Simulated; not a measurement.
**Energy, volume and coordination in In5Sb**

Theory: DFT PBE, scalar-relativistic, plane waves, PAW. All cells share a 420 eV cutoff and Γ-centred k meshes spaced at most about 0.3 Å⁻¹ (about 0.25 or finer for metals, 2π included). No spin polarisation.

All energies are static (0 K, no zero-point motion). Rows are sorted by volume; energies count from the lowest form computed. Coordination counts In atoms around Sb (those within 1.25 times the shortest such distance or 1.15 times the sum of covalent radii, 1.27 where that leaves under three; a plus sign parts nearer from farther groups; the shortest distance is added where it exceeds 1.18 times the sum of covalent radii; a slash parts the counts of unlike sites). The table shows 5 of 9 forms computed.

| row | form | source | atoms | coordination | V (Å³/atom) | gap on mesh (eV) | ΔE (meV/atom) |
| --- | --- | --- | --- | --- | --- | --- | --- |
| 1 | P-1 | invented | 6 | Sb 10+2 | 27.9 | 0 | 0 |
| 2 | I4/mcm | invented | 12 | Sb 8+2 | 29.6 | 0 | ? |
| 3 | CaCu5 type, P6/mmm | invented | 6 | Sb 6+12 from 3.5 Å | 30.1 | 0 | 181 |
| 4 | Pmm2 | invented | 12 | Sb 4/4+2 | 31.0 | 0 | 24 |
| 5 | R-3m | invented | 6 | Sb 2+6 | 34.0 | 0 | 183 |

The cell of row 2:

```xyz
12
Lattice="-3.4750 3.4750 7.3454 3.4750 -3.4750 7.3454 3.4750 3.4750 -7.3454" Properties=species:S:1:pos:R:3 pbc="T T T"
In    1.0728    2.4022    5.5000
In    2.4022    1.0728    1.8454
In    1.0728    2.4022    9.1908
In    2.4022    1.0728   -1.8454
In    1.0728    4.5478    1.8454
In    2.4022   -1.0728    5.5000
In    2.4022   -1.0728    9.1908
In    1.0728    4.5478   -1.8454
In    0.0000    0.0000    7.3454
In    0.0000    0.0000    0.0000
Sb    0.0000    0.0000    3.6727
Sb    0.0000    0.0000   11.0181
```

**Question.** How far above the lowest form does the open row lie?

**Answer.** 37 meV/atom, which puts it above row 4 and below row 3. Counting In atoms around Sb, row 2 has Sb 8+2 and the lowest form (row 1) has Sb 10+2.

An observed structure of this formula, if there is one, may be missing.

The k mesh leaves some 4 meV/atom of noise in the energy of each metallic cell. These runs have no spin–orbit coupling, which can matter for Sb. Cells relaxed within their symmetry can be saddle points. Some types were kept out of the candidates beforehand, so the set may lack a known form.

Density alone does not set the energy order. The densest cell is lowest, but row 4 lies below the more compact rows 2 and 3. Two kinds of bonding probably compete: compact, metallic packing with many In neighbours around Sb, and more directional In–Sb bonding with few, as in row 4, whose count of four recalls zinc-blende InSb.

The CaCu5 type suits a large atom in a cage of smaller ones. In and Sb are too similar in size for that, and the shortest In–Sb contact of 3.5 Å is well beyond a covalent bond, which suggests that poor orbital overlap contributes to its high energy. Row 5 is equally unfavourable within the noise, despite its much lower coordination, so neither many nor few neighbours suffice by themselves.

Metallic behaviour is reasonable at this composition, since the In in excess of InSb leaves In-derived s and p states to form broad bands. Being lowest here does not make row 1 a stable compound: separation into InSb and elemental In is the natural competitor, and its energy is not given.
